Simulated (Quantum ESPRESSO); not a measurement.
# Simulated XPS, UPS and emission spectra of Li2O, part 5 of 21

Wanted: projected DOS of Li2O, weighted into photoemission and X-ray emission spectra, at several levels of theory.

Quantum ESPRESSO 7.5; DFT, PBE, plane waves, ultrasoft GBRV pseudopotentials, scalar-relativistic (the session's first sound run).

So far. Step 5 (The base run: bands): At this level the gap is 5.01 eV on the path. Step 5 (The base run: bands): The path shows an indirect gap of 5.01 eV (valence top at Γ, conduction bottom at X). The least direct gap is 5.32 eV.

## (6) With PBEsol: self-consistent run

This step: DFT, PBEsol, plane waves, ultrasoft GBRV pseudopotentials, scalar-relativistic (Quantum ESPRESSO 7.5).

The run is repeated with PBEsol on the same cell, to see how much the levels hang on the functional.

Contents of scf.in:

```
&control
  calculation = 'scf'
  prefix = 'pes'
  outdir = './tmp'
  pseudo_dir = './pp'
  tprnfor = .true.
  tstress = .true.
/
&system
  ibrav = 0
  nat = 3
  ntyp = 2
  ecutwfc = 40.0
  ecutrho = 200.0
  occupations = 'smearing'
  nbnd = 16
  smearing = 'fd'
  degauss = 0.00147
/
&electrons
  conv_thr = 1.8e-08
  mixing_beta = 0.5
  electron_maxstep = 120
/
ATOMIC_SPECIES
O 15.9990 o_pbesol_v1.2.uspp.F.UPF
Li 6.9400 li_pbesol_v1.4.uspp.F.UPF
CELL_PARAMETERS angstrom
 0.000000000 2.305000000 2.305000000
 2.305000000 0.000000000 2.305000000
 2.305000000 2.305000000 0.000000000
ATOMIC_POSITIONS crystal
O 0.000000000 0.000000000 0.000000000
Li 0.750000000 0.750000000 0.750000000
Li 0.250000000 0.250000000 0.250000000
K_POINTS automatic
10 10 10 0 0 0
```

On the command line:

```
$ OMP_NUM_THREADS=1 mpirun -n 4 pw.x -nk 4 -in scf.in > scf.out
```

Log:

```text
[banner, memory and clock lines left out]
Program PWSCF v.7.5 starts

          URL

     Message from routine setup:
     using ibrav=0 with symmetry is DISCOURAGED, use correct ibrav instead

     G-vector sticks info

     bravais-lattice index     =            0
     lattice parameter (alat)  =       6.1601  a.u.
     unit-cell volume          =     165.2873 (a.u.)^3
     number of atoms/cell      =            3
     number of atomic types    =            2
     number of electrons       =        12.00
     number of Kohn-Sham states=           16
     kinetic-energy cutoff     =      40.0000  Ry
     charge density cutoff     =     200.0000  Ry
     scf convergence threshold =      1.8E-08
     mixing beta               =       0.5000
     number of iterations used =            8  plain     mixing
     Exchange-correlation= SLA  PW   PSX  PSC
                           (   1   4  10   8   0   0   0)

     celldm(1)=   6.160058  celldm(2)=   0.000000  celldm(3)=   0.000000
     celldm(4)=   0.000000  celldm(5)=   0.000000  celldm(6)=   0.000000

     crystal axes: (cart. coord. in units of alat)
               a(1) = (   0.000000   0.707107   0.707107 )
               a(2) = (   0.707107   0.000000   0.707107 )
               a(3) = (   0.707107   0.707107   0.000000 )

     reciprocal axes: (cart. coord. in units 2 pi/alat)
               b(1) = ( -0.707107  0.707107  0.707107 )
               b(2) = (  0.707107 -0.707107  0.707107 )
               b(3) = (  0.707107  0.707107 -0.707107 )

     PseudoPot. # 1 for O  read from file:
     ./pp/o_pbesol_v1.2.uspp.F.UPF
     Pseudo is Ultrasoft + core correction, Zval =  6.0
     Generated by new atomic code, or converted to UPF format
     Using radial grid of  737 points,  5 beta functions with:
                l(1) =   0
                l(2) =   0
                l(3) =   1
                l(4) =   1
                l(5) =   2
     Q(r) pseudized with  8 coefficients,  rinner =    0.900   0.900   0.900
                                                       0.900   0.900

     PseudoPot. # 2 for Li read from file:
     ./pp/li_pbesol_v1.4.uspp.F.UPF
     Pseudo is Ultrasoft, Zval =  3.0
     Generated by new atomic code, or converted to UPF format
     Using radial grid of  751 points,  5 beta functions with:
                l(1) =   0
                l(2) =   0
                l(3) =   0
                l(4) =   1
                l(5) =   1
     Q(r) pseudized with 10 coefficients,  rinner =    1.150   1.150   1.150

     atomic species   valence    mass     pseudopotential
     O                 6.00    15.99900     O ( 1.00)
     Li                3.00     6.94000     Li( 1.00)

     48 Sym. Ops., with inversion, found

   Cartesian axes

     site n.     atom                  positions (alat units)
         1        O      tau(   1) = (   0.0000000   0.0000000   0.0000000  )
         2        Li     tau(   2) = (   1.0606602   1.0606602   1.0606602  )
         3        Li     tau(   3) = (   0.3535534   0.3535534   0.3535534  )

     number of k points=    47  Fermi-Dirac smearing, width (Ry)=  0.0015
                       cart. coord. in units 2pi/alat
        k(    1) = (   0.0000000   0.0000000   0.0000000), wk =   0.0020000
        k(    2) = (   0.0707107   0.0707107  -0.0707107), wk =   0.0160000
        k(    3) = (   0.1414214   0.1414214  -0.1414214), wk =   0.0160000
        k(    4) = (   0.2121320   0.2121320  -0.2121320), wk =   0.0160000
        k(    5) = (   0.2828427   0.2828427  -0.2828427), wk =   0.0160000
        k(    6) = (  -0.3535534  -0.3535534   0.3535534), wk =   0.0080000
        k(    7) = (   0.1414214  -0.0000000   0.0000000), wk =   0.0120000
        k(    8) = (   0.2121320   0.0707107  -0.0707107), wk =   0.0480000
        k(    9) = (   0.2828427   0.1414214  -0.1414214), wk =   0.0480000
        k(   10) = (   0.3535534   0.2121320  -0.2121320), wk =   0.0480000
        k(   11) = (  -0.2828427  -0.4242641   0.4242641), wk =   0.0480000
        k(   12) = (  -0.2121320  -0.3535534   0.3535534), wk =   0.0480000
        k(   13) = (  -0.1414214  -0.2828427   0.2828427), wk =   0.0480000
        k(   14) = (  -0.0707107  -0.2121320   0.2121320), wk =   0.0480000
        k(   15) = (   0.0000000  -0.1414214   0.1414214), wk =   0.0240000
        k(   16) = (   0.2828427  -0.0000000   0.0000000), wk =   0.0120000
[...]
k(   40) = (   0.0000000  -0.2828427   0.4242641), wk =   0.0480000
        k(   41) = (  -0.1414214  -0.5656854   0.7071068), wk =   0.0480000
        k(   42) = (  -0.0707107  -0.4949747   0.6363961), wk =   0.0960000
        k(   43) = (   0.0000000  -0.4242641   0.5656854), wk =   0.0480000
        k(   44) = (  -0.7071068   0.1414214   0.0000000), wk =   0.0240000
        k(   45) = (  -0.1414214  -0.4242641   0.7071068), wk =   0.0480000
        k(   46) = (  -0.0707107  -0.3535534   0.6363961), wk =   0.0480000
        k(   47) = (  -0.7071068   0.2828427   0.0000000), wk =   0.0240000

     Dense  grid:     7823 G-vectors     FFT dimensions: (  27,  27,  27)

     Smooth grid:     5673 G-vectors     FFT dimensions: (  25,  25,  25)

     Check: negative core charge=   -0.000003

     Initial potential from superposition of free atoms

     starting charge      11.0984, renormalised to      12.0000
     Starting wfcs are   14 randomized atomic wfcs +    2 random wfcs

     per-process dynamical memory:    13.0 Mb

     Self-consistent Calculation

     iteration #  1     ecut=    40.00 Ry     beta= 0.50
     Davidson diagonalization with overlap
     ethr =  1.00E-02,  avg # of iterations =  6.5

     Threshold (ethr) on eigenvalues was too large:
     Diagonalizing with lowered threshold

     Davidson diagonalization with overlap
     ethr =  7.94E-04,  avg # of iterations =  1.1

     total energy              =     -61.24021067 Ry
     estimated scf accuracy    <       0.09731007 Ry

     iteration #  2     ecut=    40.00 Ry     beta= 0.50
     Davidson diagonalization with overlap
     ethr =  8.11E-04,  avg # of iterations =  1.2

     total energy              =     -61.23123331 Ry
     estimated scf accuracy    <       0.01831104 Ry

     iteration #  3     ecut=    40.00 Ry     beta= 0.50
     Davidson diagonalization with overlap
     ethr =  1.53E-04,  avg # of iterations =  2.0

     total energy              =     -61.23306295 Ry
     estimated scf accuracy    <       0.00009835 Ry

     iteration #  4     ecut=    40.00 Ry     beta= 0.50
     Davidson diagonalization with overlap
     ethr =  8.20E-07,  avg # of iterations =  5.9

     total energy              =     -61.23327673 Ry
     estimated scf accuracy    <       0.00003616 Ry

     iteration #  5     ecut=    40.00 Ry     beta= 0.50
     Davidson diagonalization with overlap
     ethr =  3.01E-07,  avg # of iterations =  1.0

     total energy              =     -61.23327791 Ry
     estimated scf accuracy    <       0.00000335 Ry

     iteration #  6     ecut=    40.00 Ry     beta= 0.50
     Davidson diagonalization with overlap
     ethr =  2.79E-08,  avg # of iterations =  2.0

     total energy              =     -61.23327882 Ry
     estimated scf accuracy    <       0.00000051 Ry

     iteration #  7     ecut=    40.00 Ry     beta= 0.50
     Davidson diagonalization with overlap
     ethr =  4.25E-09,  avg # of iterations =  1.7

     total energy              =     -61.23327888 Ry
     estimated scf accuracy    <       0.00000002 Ry

     iteration #  8     ecut=    40.00 Ry     beta= 0.50
     Davidson diagonalization with overlap
     ethr =  1.51E-10,  avg # of iterations =  2.5

     End of self-consistent calculation

          k = 0.0000 0.0000 0.0000 (   725 PWs)   bands (ev):

   -39.5597 -39.2042 -12.6064   2.7104   2.7104   2.7104   7.9285  14.5874
    14.5874  14.5874  21.6584  21.6584  21.6584  24.0218  24.0218  30.6126

          k = 0.0707 0.0707-0.0707 (   706 PWs)   bands (ev):

   -39.5495 -39.2115 -12.5873   2.3625   2.6621   2.6621   8.2052  14.6088
    14.7343  14.7343  20.6287  20.6287  22.0006  25.5407  25.5407  29.3931

          k = 0.1414 0.1414-0.1414 (   697 PWs)   bands (ev):

   -39.5205 -39.2333 -12.5354   1.5648   2.5410   2.5410   8.9005  14.5395
    15.0043  15.0043  19.6231  19.6231  22.9115  27.8341  27.8341  28.4783

          k = 0.2121 0.2121-0.2121 (   700 PWs)   bands (ev):

   -39.4766 -39.2682 -12.4671   0.7201   2.4010   2.4010   9.8448  14.1402
    15.0261  15.0261  19.5558  19.5558  24.0871  27.9466  28.7686  28.7686

          k = 0.2828 0.2828-0.2828 (   715 PWs)   bands (ev):

   -39.4235 -39.3141 -12.4084   0.1095   2.2947   2.2947  10.9420  13.3374
    14.8161  14.8161  20.1593  20.1593  25.1311  27.7990  28.3915  28.3915

          k =-0.3536-0.3536 0.3536 (   718 PWs)   bands (ev):

   -39.3680 -39.3669 -12.3850  -0.1110   2.2556   2.2556  11.8502  12.5116
    14.7029  14.7029  20.5384  20.5384  25.5747  27.8049  28.0693  28.0693

          k = 0.1414-0.0000 0.0000 (   701 PWs)   bands (ev):

   -39.5464 -39.2137 -12.5811   2.4339   2.5565   2.5565   8.2633  14.6840
    14.6840  14.8742  19.2374  22.3291  22.3291  24.3032  26.1233  30.0910

          k = 0.2121 0.0707-0.0707 (   693 PWs)   bands (ev):

   -39.5245 -39.2299 -12.5408   1.8250   2.3914   2.5100   8.7257  14.6820
    14.8524  15.2991  18.1217  21.8113  23.1226  26.2592  26.6780  29.7438

          k = 0.2828 0.1414-0.1414 (   707 PWs)   bands (ev):

[...]
k = 0.3536 0.2121-0.2121 (   711 PWs)   bands (ev):

[...]
k =-0.2828-0.4243 0.4243 (   713 PWs)   bands (ev):

[...]
k =-0.2121-0.3536 0.3536 (   707 PWs)   bands (ev):

[...]
k =-0.1414-0.2828 0.2828 (   706 PWs)   bands (ev):

[...]
k =-0.0707-0.2121 0.2121 (   704 PWs)   bands (ev):

[...]
k = 0.0000-0.1414 0.1414 (   703 PWs)   bands (ev):

[...]
k = 0.2828-0.0000 0.0000 (   693 PWs)   bands (ev):

[...]
k = 0.3536 0.0707-0.0707 (   708 PWs)   bands (ev):

[...]
k = 0.4243 0.1414-0.1414 (   698 PWs)   bands (ev):

[...]
k =-0.2121-0.4950 0.4950 (   704 PWs)   bands (ev):

[...]
k =-0.1414-0.4243 0.4243 (   699 PWs)   bands (ev):

[...]
k =-0.0707-0.3536 0.3536 (   697 PWs)   bands (ev):

[...]
k = 0.0000-0.2828 0.2828 (   702 PWs)   bands (ev):

[...]
k = 0.4243 0.0000-0.0000 (   709 PWs)   bands (ev):

[...]
k = 0.4950 0.0707-0.0707 (   701 PWs)   bands (ev):

[...]
k =-0.1414-0.5657 0.5657 (   707 PWs)   bands (ev):

[...]
k =-0.0707-0.4950 0.4950 (   703 PWs)   bands (ev):

[...]
k =-0.0000-0.4243 0.4243 (   704 PWs)   bands (ev):

[...]
k = 0.5657-0.0000 0.0000 (   700 PWs)   bands (ev):

[...]
k =-0.0707-0.6364 0.6364 (   712 PWs)   bands (ev):

[...]
k = 0.0000-0.5657 0.5657 (   710 PWs)   bands (ev):

[...]
k =-0.7071 0.0000 0.0000 (   692 PWs)   bands (ev):

[...]
k = 0.2828 0.1414 0.0000 (   697 PWs)   bands (ev):

[...]
k = 0.3536 0.2121-0.0707 (   708 PWs)   bands (ev):

[...]
k =-0.2828-0.4243 0.5657 (   706 PWs)   bands (ev):

[...]
k =-0.2121-0.3536 0.4950 (   710 PWs)   bands (ev):

[...]
k = 0.4243 0.1414-0.0000 (   702 PWs)   bands (ev):

[...]
k =-0.2121-0.4950 0.6364 (   706 PWs)   bands (ev):

[...]
k =-0.1414-0.4243 0.5657 (   707 PWs)   bands (ev):

[...]
k =-0.0707-0.3536 0.4950 (   707 PWs)   bands (ev):

[...]
k = 0.0000-0.2828 0.4243 (   705 PWs)   bands (ev):

[...]
k =-0.1414-0.5657 0.7071 (   711 PWs)   bands (ev):

[...]
k =-0.0707-0.4950 0.6364 (   703 PWs)   bands (ev):

[...]
k = 0.0000-0.4243 0.5657 (   711 PWs)   bands (ev):

[...]
k =-0.7071 0.1414 0.0000 (   716 PWs)   bands (ev):

   -39.4086 -39.3149 -12.3374   1.1160   1.1256   1.2794   8.1788  15.2174
    16.3237  17.3008  18.8431  23.5697  24.4139  26.4419  30.0332  30.0743

          k =-0.1414-0.4243 0.7071 (   708 PWs)   bands (ev):

   -39.3924 -39.3340 -12.3457   0.6194   1.3149   1.5948   9.7141  13.3942
    16.4269  16.7118  19.3830  21.9209  25.3560  27.2104  28.4384  28.9052

          k =-0.0707-0.3536 0.6364 (   706 PWs)   bands (ev):

   -39.3624 -39.3623 -12.3340   0.6249   1.2889   1.4244   9.9197  13.0797
    16.6178  16.6944  20.6223  20.8038  25.7945  27.2896  27.9074  28.5593

          k =-0.7071 0.2828 0.0000 (   712 PWs)   bands (ev):

   -39.3797 -39.3439 -12.3299   0.8789   1.1686   1.2311   9.4690  13.4791
    16.6143  16.9856  20.0037  21.9178  25.2917  26.9971  28.0987  28.8502

     the Fermi energy is     4.8029 ev

!    total energy              =     -61.23327888 Ry
     estimated scf accuracy    <          1.6E-09 Ry
     smearing contrib. (-TS)   =       0.00000000 Ry
     internal energy E=F+TS    =     -61.23327888 Ry

     The total energy is F=E-TS. E is the sum of the following terms:
     one-electron contribution =     -25.03110333 Ry
     hartree contribution      =      15.15817487 Ry
     xc contribution           =     -14.06114732 Ry
     ewald contribution        =     -37.29920310 Ry

     convergence has been achieved in   8 iterations

     Forces acting on atoms (cartesian axes, Ry/au):

     atom    1 type  1   force =     0.00000000    0.00000000   -0.00000000
     atom    2 type  2   force =     0.00000000   -0.00000000    0.00000000
     atom    3 type  2   force =    -0.00000000    0.00000000   -0.00000000

     Total force =     0.000000     Total SCF correction =     0.000000

     Computing stress (Cartesian axis) and pressure

          total   stress  (Ry/bohr**3)                   (kbar)     P=      -14.84
  -0.00010085   0.00000000   0.00000000          -14.84        0.00        0.00
   0.00000000  -0.00010085  -0.00000000            0.00      -14.84       -0.00
   0.00000000   0.00000000  -0.00010085            0.00        0.00      -14.84

     XML data file, charge density, pseudopotentials, collected wavefunctions

                                        0.00s GPU  (     408 calls)
```

Elapsed: 2.8 s, on 4 MPI ranks of Arm Neoverse V1, shared host; 11 s of CPU time.

This step gave:

| Item | Value |
| --- | --- |
| free energy | -833.1212 eV |
| Fermi energy | 4.803 eV |
| pressure | -1.484 GPa |
| gap on the k-mesh | 4.857 eV |

At this level the gap is 4.86 eV on the k-mesh of the self-consistent run, which can miss the band edges.

(Part 5 of 21 ends here.)

[Logs are printed without paths, hosts, clocks, repeated set-up lines and the standing remarks that a program may print on its own settings, such as how far it seeks lower states.]

[Hosts, paths, dates, database ids (printed as entryN), source tags and the programs' standing remarks are cut or masked in the printed files.]

[Maps of the electrostatic potential energy from the unnamed code leave out the sawtooth potential of an applied field or a dipole correction, so their vacuum need not be flat; work functions include it.]

[Peak lists hold at most the 14 tallest peaks of each spectrum; further lines can be left out.]
